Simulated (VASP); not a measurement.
A run of VASP 6.6.1 is set up as follows.

File POSCAR:

```
WSeS
1.0
    3.2463608047      0.0000000000      0.0000000000
   -1.6231804024      2.8114309267      0.0000000000
    0.0000000000      0.0000000000     30.1999999990
S W Se
1 1 1
Direct
    0.6666666667      0.3333333333      0.2316064268
    0.3333333333      0.6666666667      0.2821335979
    0.6666666667      0.3333333333      0.3382467303
```

INCAR.step1

```
  PREC = Accurate
  ENCUT = 520
  ISMEAR = 0
  SIGMA = 0.03
  LREAL = F
  LASPH = T
  NELM = 100
  LDIPOL = T
  IDIPOL = 3
  DIPOL = 0.5 0.5 0.284
  NBANDS = 20
  GGA = PE
  ALGO = Normal
  EDIFF = 1E-4
  LWAVE = T
  LCHARG = F
```

Contents of INCAR.step2:

```
  PREC = Accurate
  ENCUT = 520
  EDIFF = 1E-7
  ISMEAR = 0
  SIGMA = 0.03
  LREAL = F
  LASPH = T
  NELM = 100
  ALGO = Normal
  ISIF = 2
  LWAVE = F
  LCHARG = T
  LDIPOL = T
  IDIPOL = 3
  DIPOL = 0.5 0.5 0.284
  METAGGA = R2SCAN
  LMIXTAU = T
  LELF = T
  LVHAR = T
  LVACPOTAV = T
  NBANDS = 20
  ISTART = 1
```

Contents of KPOINTS:

```
regular mesh
0
Gamma
  12 12 1
```

Potentials or basis: VASP PAW PBE potentials, release 64 (S, W_sv, Se).

Launch:

```sh
$ cat potpaw_PBE.64/S/POTCAR potpaw_PBE.64/W_sv/POTCAR potpaw_PBE.64/Se/POTCAR > POTCAR
$ cp INCAR.step1 INCAR
$ mpirun -np 1 vasp_std > vasp.out
$ cp INCAR.step2 INCAR
$ mpirun -np 1 vasp_std > vasp.out
```

Q: What does it give for the largest force?

A: 0.049 eV/Å.

Q: What does it give for the band gap on the k mesh?

A: 1.80 eV, direct.

Forces on the atoms (eV/Å):
```
S    0.000  0.000 -0.020
W    0.000  0.000 -0.029
Se   0.000  0.000  0.049
```

Caveat: the PAW data sets were made with another functional, which shifts forces and pressure a little; spin-orbit coupling is left out, which moves the levels of the heavy elements. r2SCAN opens gaps a little over a GGA but as a rule still falls short of measured ones.

Cost: the r2SCAN single point behind this (3 atoms in its input) took 12 min (wall time) on one MPI rank of Intel Xeon Platinum 8488C (Sapphire Rapids). The host was shared, so the time is rough.
